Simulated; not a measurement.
WO3 at a changed volume — O-17 NMR of the central transition

Cell: a COD entry, relaxed with PBE at fixed cell and then changed (volume scaled by 0.96, ions relaxed).

Space group P4/nmm:1 (No. 129); a = 5.4829, c = 3.6944 Å.

```csv
site,Wyckoff,site symmetry,x,y,z
W,2c,4mm,0.5000,0.0000,0.9995
O3,2c,4mm,0.5000,0.0000,0.4998
O5,4d,..2/m,0.2500,0.7500,0.0000
```

One atom of each set is listed.

Computed with an electronic-structure code: DFT, PBE, plane waves and PAW, scalar-relativistic, 420 eV cutoff, Γ-centred 6×6×8 k-points, Fermi–Dirac smearing 0.02 eV.

O-17 has I = 5/2 and Q = -25.58 mb (Pyykkö 2018); at 23.5 T its Larmor frequency is ν₀ = 135.7 MHz. Only the quadrupole interaction is simulated: positions count from each site's isotropic chemical shift, and J coupling is left out, as are shift anisotropy and dipolar coupling, which fast spinning averages.

Simulated pattern of one O site (fast magic-angle spinning, Gaussian broadening 0.03 kHz):

offset (kHz), height and a bar:
```
  -0.7684          0 
  -0.7490          1 
  -0.7297          4 #
  -0.7103          7 ##
  -0.6909          8 ##
  -0.6715          8 ##
  -0.6522          8 ##
  -0.6328          8 ##
  -0.6134          9 ###
  -0.5940          9 ###
  -0.5747          9 ###
  -0.5553          9 ###
  -0.5359         11 ###
  -0.5165         23 #######
  -0.4972         39 ############
  -0.4778         46 ##############
  -0.4584         54 ################
  -0.4390         72 ######################
  -0.4197         91 ###########################
  -0.4003         82 #########################
  -0.3809         68 ####################
  -0.3615         62 ###################
  -0.3422         59 ##################
  -0.3228         58 #################
  -0.3034         57 #################
  -0.2840         58 #################
  -0.2647         59 ##################
  -0.2453         61 ##################
  -0.2259         65 ###################
  -0.2065         71 #####################
  -0.1872         84 #########################
  -0.1678        100 ##############################
  -0.1484         91 ###########################
  -0.1290         74 ######################
  -0.1097         65 ###################
  -0.0903         59 ##################
  -0.0709         47 ##############
  -0.0515         19 ######
  -0.0321          2 #
  -0.0128          0
```

(1) Which |C_Q| and η does the pattern imply?

Results:

(1) The pattern spans 0.676 kHz before broadening and its centre of gravity is at -0.296 kHz, which fixes P_Q; the places of the horns and steps fix η. That gives P_Q = 2.59 MHz, |C_Q| = 2.56 MHz and η = 0.26, the values that the calculation gives site O5 (2 W at 1.94 Å, angle 180°). The other sites have |C_Q| = 0.795 MHz. The sign of C_Q can't be read from the pattern.

At O5 V_zz points along the line of its two bonds (within 1°).

Without spin–orbit coupling the gradients at and beside W can be off by some per cent, at some sites by more. The database positions were far from equilibrium, so the relaxed structure may not be the compound's real one.

Cost: the run behind this (8 atoms in its input) took 22 s of wall time on one thread of Intel Xeon 6975P-C (Granite Rapids), with a peak memory of 0.57 GiB. The command was `dft run input.yaml --threads 1 --pin off --max-ram 3072MiB --backend cpu --events-out ev --progress --plain --runs-dir out`. The host was shared, and the program was a development build.
